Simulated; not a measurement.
# Single run: CuO

Launch command:

```bash
dft run input.yaml --threads 1 --pin off --max-ram 2560MiB --backend cpu --events-out ev --progress --plain --runs-dir out
```

The input file (plane waves):

```yaml
crystal:
  lattice:
    - [4.27858177, 2.13929089, 2.13929089]
    - [2.13929089, 4.27858177, 2.13929089]
    - [2.13929089, 2.13929089, 4.27858177]
  atoms:
    - { symbol: Cu, position: [0.0, 0.0, 0.0] }
    - { symbol: Cu, position: [0.5, 0.5, 0.5] }
    - { symbol: O, position: [0.25, 0.25, 0.25] }
    - { symbol: O, position: [0.75, 0.75, 0.75] }
kpoints:
  mp_grid: { grid: [10, 10, 10], shift: [0, 0, 0] }
magnetization:
  noncollinear: true
  spin_orbit: true
scf:
  occupations: { method: gaussian, width: 0.0695 }
hamiltonian:
  pseudopotentials: { kind: paw_fr }
  xc: pbe
  hubbard:
    sites: [{ species: Cu, l: d, u_eff: 4.75 }]
    projectors: all-electron-ortho-atomic
basis:
  ecutwfc: 420
output:
  forces: true
  stress: true
  eigenvalues: true
  write_density: true
  write_potential: true
  elf: true
  volumetric_format: npy
```

Origin of the cell: a known structure type with other elements, at an estimated volume, so it need not be a known compound.

Output (shortened):

```
basis.fft_grid_basis auto: the FFT boxes are laid along the combinations [[1, -1, 0], [0, 1, 0], [0, -1, 1]] of the cell's own vectors, 3.025, 5.240 and 3.025 Å long. The dense box has 24×36×24 points. […]
Cu: projections on atomic orbitals take those of the free atom [Ne] 3s2 3p6 3d10 4s1, of charge +0.00 (hamiltonian.pseudopotentials.projection_atoms); the dataset's partial waves leave at mos […]
O: projections on atomic orbitals take those of the free atom [He] 2s2 2p4, of charge +0.00 (hamiltonian.pseudopotentials.projection_atoms); the dataset's partial waves leave at most 1.5e-11 […]
Pseudopotentials: kind: paw_fr
Pseudopotential: Cu, paw_fr, valence charge 19, recommended cutoff 420 eV (normal), Cu.paw#standard-fr
Pseudopotential: O, paw_fr, valence charge 6, recommended cutoff 420 eV (normal), O.paw#standard-fr
Functional definition: PBE
  exchange = pbe_x(kappa = kappa, mu = beta*pi^2/3)
  correlation = pbe_c(beta = beta)
non-collinear run that drives no moment, with spin-orbit: no starting moment large enough to seed its density (crystal.atoms[].spin), no starting occupations that ask for one, no magnetisatio […]
Crystal: 4 atoms, lattice volume = 39.162 Å³
Basis set: ecut = 420 eV, 779 PW (Γ), FFT grids on a1−a2, a2, −a2+a3, exchange–correlation on 48×72×48 points (8 copies of the dense FFT grid, shifted against one another)
[… 9 lines left out …]
Initial density: superposition of atomic densities (chi_scale 0.1, normalization cell, long waves kept (reshape's long-wave potential 0.00 eV rms))
Functional: x = pbe(κ = 0.804, μ = 0.219515), c = pbe(β = 0.066725)
SCF iter   1: F=—  HF=-14380.743935 eV  Δρ=1.07e-1  dr2=3.32e0  dr2_m=0.00e0 (ungated)  |M|=0.00e0 ∫|m|=0.00e0 μB  defer=105
SCF iter   2: F=—  HF=-14380.212093 eV  Δρ=3.05e-2  dr2=9.95e-2  dr2_m=0.00e0 (ungated)  |M|=0.00e0 ∫|m|=0.00e0 μB  defer=484
SCF iter   3: F=—  HF=-14380.302714 eV  Δρ=2.05e-2  dr2=3.23e-2  dr2_m=0.00e0 (ungated)  |M|=0.00e0 ∫|m|=0.00e0 μB  defer=492
SCF iter   4: F=—  HF=-14380.495854 eV  Δρ=2.09e-2  dr2=1.04e-1  dr2_m=0.00e0 (ungated)  |M|=0.00e0 ∫|m|=0.00e0 μB  defer=492
SCF iter   5: F=—  HF=-14380.488334 eV  Δρ=2.29e-3  dr2=2.19e-3  dr2_m=0.00e0 (ungated)  |M|=0.00e0 ∫|m|=0.00e0 μB  defer=496
SCF iter   6: F=—  HF=-14380.488796 eV  Δρ=9.69e-4  dr2=1.50e-4  dr2_m=0.00e0 (ungated)  |M|=0.00e0 ∫|m|=0.00e0 μB  defer=496
SCF iter   7: F=—  HF=-14380.488970 eV  Δρ=2.61e-4  dr2=1.36e-5  dr2_m=0.00e0 (ungated)  |M|=0.00e0 ∫|m|=0.00e0 μB  defer=496
SCF iter   8: F=—  HF=-14380.488976 eV  Δρ=6.19e-5  dr2=1.20e-6  dr2_m=0.00e0 (ungated)  |M|=0.00e0 ∫|m|=0.00e0 μB  defer=496
SCF iter   9: F=-14380.488976 eV  HF=-14380.488976 eV  Δρ=1.55e-5  dr2=8.64e-8  dr2_m=0.00e0 (ungated)  |M|=0.00e0 ∫|m|=0.00e0 μB
SCF 1 converged in 9 iterations: F = -14380.488976 eV  dr2 = 8.64e-8
SCF converged after 9 iterations
Magnetization: |M| = 0.0000 μB,  M = (+0.0000, +0.0000, +0.0000) μB
Absolute magnetization: 0.0000 μB (∫|m|)
  site 0: m = (+0.0000, +0.0000, +0.0000) μB, |m| = 0.0000 μB  (R = 0.88 Å)
  site 1: m = (+0.0000, +0.0000, +0.0000) μB, |m| = 0.0000 μB  (R = 0.88 Å)
  site 2: m = (+0.0000, +0.0000, +0.0000) μB, |m| = 0.0000 μB  (R = 0.88 Å)
  site 3: m = (+0.0000, +0.0000, +0.0000) μB, |m| = 0.0000 μB  (R = 0.88 Å)
Free energy (F): -14380.488976 eV
Harris-Foulkes:  -14380.488976 eV  (|F-HF|=1.69e-8)
Internal energy: -14380.484231 eV  (E = F + TS)
E sigma→0 (E₀):  -14380.486604 eV
Entropy (-TS):   -0.004745 eV (-1.186 meV/atom)
Fermi energy:    11.761765 eV
--- Per-component energies (eV) ---
  E_band       = -840.499722
  E_kinetic    = 941.407952
  E_local      = -9337.389927  (includes V_loc(G=0)·N_el)
  E_nonlocal   = 896.008863
  E_hartree    = 4056.883217
  E_xc         = -321.492294
  E_vxc        = -412.611120  (∫ρ·V_xc dr)
  E_hubbard    = 1.884606  (on-site DFT+U / exact-exchange correction)
  E_vhub       = -41.625748  (the Hubbard potential's part of the band-sum identity)
  E_paw        = -3655.714045  (= ΣΔE_a)
  E_vpaw       = -1000.030111  (= ΣTr[D̂ρ^β])
  E_aug_tail   = 0.004731  (compensation charges beyond the density's cutoff)
  E_ewald      = -6962.077335
  E_smearing   = -0.004745  (= −TS)
  Σ components = -14380.488976   (vs F -14380.488976, Δ=0.00e0)
--- Hubbard shell moments (per corrected site; Tr N, ν in electrons; μ in μ_B) ---
  shell 0: Tr N=9.5569  μ_S=(-0.0000, +0.0000, +0.0000)  μ_L=(-0.0000, -0.0000, +0.0000)  μ=(-0.0000, +0.0000, +0.0000)  ν=0.0145 (axis n/a)
  shell 1: Tr N=9.5569  μ_S=(-0.0000, +0.0000, +0.0000)  μ_L=(+0.0000, -0.0000, +0.0000)  μ=(-0.0000, +0.0000, +0.0000)  ν=0.0145 (axis n/a)
--- Forces (eV/Å), atoms counted from 1 ---
  atom   1  Cu     0.000000    -0.000000    -0.000000
  atom   2  Cu     0.000000    -0.000000     0.000000
  atom   3  O      0.000000    -0.000000     0.000000
  atom   4  O      0.000000    -0.000000     0.000000
  max |Σ_I F_I| component: 0.0 eV/Å
--- Stress (GPa, compression-positive) ---
       -1.611351       0.026103       0.026103
        0.026103      -1.611351       0.026103
        0.026103       0.026103      -1.611351
  P = ⅓ Tr σ = -1.6114 GPa (-16.114 kbar)
Occupation matrices written to <dir>
```

Caveats: no moments, though an odd count or open d shells may carry them.

It ran for 110 s of wall time on 1 CPU thread(s) of a shared host, from the program's own first density.
